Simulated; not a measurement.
All numbers below come from DFT PBE, scalar-relativistic, plane waves, PAW. Settings: cutoff 420 eV, Γ-centred meshes spaced at most about 0.3 Å⁻¹, and about 0.25 Å⁻¹ or finer for metals (2π included), Gaussian smearing. No spin polarisation.

All energies are static (0 K, no zero-point motion).

Problem. Order these relaxed structures of TaGe3W2 by energy, lowest first, with the energy over the lowest of them.
A.

```xyz
6
Lattice="3.1542 0.0000 0.0000 0.0000 3.1542 0.0000 0.0000 0.0000 9.5389" Properties=species:S:1:pos:R:3 pbc="T T T"
Ta    0.0000    0.0000    0.0000
Ge    1.5771    1.5771    1.7250
Ge    1.5771    1.5771    7.8140
Ge    1.5771    1.5771    4.7695
W     0.0000    0.0000    3.2032
W     0.0000    0.0000    6.3357
```

B.

```xyz
12
Lattice="5.4259 0.0000 0.0000 -2.7130 4.6990 0.0000 0.0000 0.0000 7.6811" Properties=species:S:1:pos:R:3 pbc="T T T"
Ta    0.0000    0.0000    3.8405
Ta    0.0000    0.0000    0.0000
Ge    1.8432    0.0000    1.9203
Ge    3.5827    0.0000    5.7608
Ge   -0.9216    1.5962    1.9203
Ge   -1.7914    3.1027    5.7608
Ge    1.7914    3.1027    1.9203
Ge    0.9216    1.5962    5.7608
W     2.7130    1.5663    3.8405
W     0.0000    3.1327    0.0000
W     0.0000    3.1327    3.8405
W     2.7130    1.5663    0.0000
```

C.

```xyz
6
Lattice="5.3899 0.0000 0.0000 -2.6950 4.6678 0.0000 0.0000 0.0000 4.1938" Properties=species:S:1:pos:R:3 pbc="T T T"
Ta    0.0000    0.0000    2.0969
Ge    2.6950    0.0000    2.0969
Ge   -1.3475    2.3339    2.0969
Ge    1.3475    2.3339    2.0969
W     0.0000    3.1119    0.0000
W     2.6950    1.5559    0.0000
```

Solution. B (0 meV/atom), A (147 meV/atom), C (678 meV/atom). Forms: B P6_3/mcm; A P4/mmm; C P6/mmm. Counting Ge atoms around Ta and W (those within 1.25 times the shortest such distance or 1.15 times the sum of covalent radii, 1.27 where that leaves under three): B has Ta 6, W 6; A has Ta 8, W 8; C has Ta 6, W 6. All come from invented guesses. Even the lowest of the cells shown lies +0.12 eV/atom against the elements.

These runs have no spin–orbit coupling, which can matter for Ta and W. Cells relaxed within their symmetry can be saddle points. Some candidate types were left out of the draw beforehand, so a known form may be missing.
